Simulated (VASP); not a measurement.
VASP 6.6.1 run: RbCl

INCAR

```
ISYM = -1
LWAVE = .FALSE.
LCHARG = .FALSE.
IBRION = -1
EDIFF = 1E-6
GGA = PE
NELM = 120
LREAL = .FALSE.
PREC = Accurate
SIGMA = 0.02
NSW = 0
ISIF = 2
LASPH = .TRUE.
ISMEAR = -1
NBANDS = 15
ENCUT = 520
```

KPOINTS

```
KPOINTS created by Atomic Simulation Environment
0
Gamma
4 4 4
0 0 0
```

POSCAR

```
Rb Cl
 1.0000000000000000
     0.0000000000000000    3.1405221775999999    3.1405221775999999
     3.1405221775999999    0.0000000000000000    3.1405221775999999
     3.1405221775999999    3.1405221775999999    0.0000000000000000
 Rb  Cl
   1   1
Cartesian
  0.0000000000000000  0.0000000000000000  0.0000000000000000
  3.1405221775999999  3.1405221775999999  3.1405221775999999
```

The recommended PBE PAW datasets give the neutral cell 16 valence electrons.

Command

```
mpirun -np 1 vasp_std
```

OSZICAR

```
N       E                     dE             d eps       ncg     rms          rms(c)
DAV:   1     0.816668624042E+02    0.81667E+02   -0.70307E+03  1920   0.942E+02
DAV:   2    -0.159096340572E+01   -0.83258E+02   -0.75514E+02  2757   0.173E+02
DAV:   3    -0.670943553233E+01   -0.51185E+01   -0.50911E+01  2552   0.438E+01
DAV:   4    -0.685019302408E+01   -0.14076E+00   -0.14073E+00  2908   0.690E+00
DAV:   5    -0.685135810303E+01   -0.11651E-02   -0.11651E-02  2651   0.585E-01    0.409E+00
DAV:   6    -0.652472640465E+01    0.32663E+00   -0.45904E-01  2494   0.359E+00    0.316E+00
DAV:   7    -0.650722551402E+01    0.17501E-01   -0.12441E-01  2648   0.198E+00    0.170E+00
DAV:   8    -0.651939674969E+01   -0.12171E-01   -0.14067E-02  2237   0.760E-01    0.134E-01
DAV:   9    -0.652036365891E+01   -0.96691E-03   -0.10365E-03  2732   0.187E-01    0.991E-02
DAV:  10    -0.652091648833E+01   -0.55283E-03   -0.54485E-04  2032   0.141E-01    0.157E-02
DAV:  11    -0.652093536155E+01   -0.18873E-04   -0.22076E-05  2418   0.302E-02    0.654E-03
DAV:  12    -0.652094215706E+01   -0.67955E-05   -0.94112E-06  2074   0.213E-02    0.134E-03
DAV:  13    -0.652094233558E+01   -0.17852E-06   -0.16382E-07  2262   0.257E-03
   1 F= -.65209423E+01 E0= -.65209423E+01  d E =-.517329E-12
```

From OUTCAR

```
k-points           NKPTS =     64   k-points in BZ     NKDIM =     64   number of bands    NBANDS=     15

   NELECT =      16.0000    total number of electrons

   dimension x,y,z NGX =    36 NGY =   36 NGZ =   36
   dimension x,y,z NGXF=    72 NGYF=   72 NGZF=   72

  energy-cutoff  :      520.00
  volume of cell :       61.95
      direct lattice vectors                 reciprocal lattice vectors
     0.000000000  3.140522178  3.140522178    -0.159209193  0.159209193  0.159209193
     3.140522178  0.000000000  3.140522178     0.159209193 -0.159209193  0.159209193
     3.140522178  3.140522178  0.000000000     0.159209193  0.159209193 -0.159209193

 k-points in reciprocal lattice and weights: KPOINTS created by Atomic Simulation Env
   0.00000000  0.00000000  0.00000000       0.016
   0.25000000  0.00000000  0.00000000       0.016
   0.50000000  0.00000000  0.00000000       0.016
  -0.25000000  0.00000000  0.00000000       0.016
   0.00000000  0.25000000  0.00000000       0.016
   0.25000000  0.25000000  0.00000000       0.016
   0.50000000  0.25000000  0.00000000       0.016
  -0.25000000  0.25000000  0.00000000       0.016
   ...

 E-fermi :  -0.7780

 k-point     1 :       0.0000    0.0000    0.0000
  band No.  band energies     occupation
      1     -24.9110      2.00000
      2     -13.4294      2.00000
      3      -8.9557      2.00000
      4      -8.9557      2.00000
      5      -8.9557      2.00000
      6      -1.2876      2.00000
      7      -1.2876      2.00000
      8      -1.2876      2.00000
      9       4.1925      0.00000
     10       6.7573      0.00000
     11       6.7573      0.00000
     12       6.7573      0.00000
     13       7.8377      0.00000
     14       7.8377      0.00000
     15      11.2400      0.00000

 k-point     2 :       0.2500    0.0000    0.0000
  band No.  band energies     occupation
      1     -24.8945      2.00000
      2     -13.4938      2.00000
      3      -8.9625      2.00000
      4      -8.9625      2.00000
      5      -8.9162      2.00000
      6      -1.8977      2.00000
      7      -1.5414      2.00000
      8      -1.5414      2.00000
      9       5.6166      0.00000
     10       6.6114      0.00000
     11       7.6344      0.00000
     12       7.6344      0.00000
     13       8.9326      0.00000
     14       8.9326      0.00000
     15      13.2671      0.00000

 k-point     3 :       0.5000    0.0000    0.0000
  band No.  band energies     occupation
      1     -24.8780      2.00000
      2     -13.5571      2.00000
      3      -8.9690      2.00000
      4      -8.9690      2.00000
      5      -8.8776      2.00000
      6      -2.3811      2.00000
      7      -1.7721      2.00000
      8      -1.7721      2.00000
      9       6.9353      0.00000
     10       7.1932      0.00000
     11       9.3680      0.00000
     12       9.3680      0.00000
     13      10.5702      0.00000
     14      10.5702      0.00000
     15      11.6534      0.00000

 ...

  Total        1.7326838      1.7326830      1.7326856      0.0000002     -0.0000008      0.0000008
  in kB       44.8119991     44.8119782     44.8120446      0.0000042     -0.0000214      0.0000218
  external PRESSURE =      44.8120073 kB  Pullay stress =       0.0000000 kB

 POSITION                                       TOTAL-FORCE (eV/Angst)
 -----------------------------------------------------------------------------------
      0.00000      0.00000      0.00000         0.000002      0.000000      0.000002
      3.14052      3.14052      3.14052        -0.000002     -0.000000     -0.000002
 -----------------------------------------------------------------------------------
    total drift:                               -0.000002     -0.000001     -0.000001

  FREE ENERGIE OF THE ION-ELECTRON SYSTEM (eV)
  ---------------------------------------------------
  free  energy   TOTEN  =        -6.5209423356 eV

  energy  without entropy=       -6.5209423356  energy(sigma->0) =       -6.52094234
```

It converged. Results: gap between bands v and c on the k mesh 5.48 eV; least direct gap on the k mesh 5.48 eV; pressure 4.5 GPa. Band v is the last that the valence electrons fill when counted band by band, and c is the next.

On sound settings PBE gives a gap of 5.48 eV on its mesh and a pressure of 4.5 GPa for the intended cell.

The run took about 58 s on one core of a shared host (Intel Xeon Platinum 8488C) and held 0.23 GiB at most.
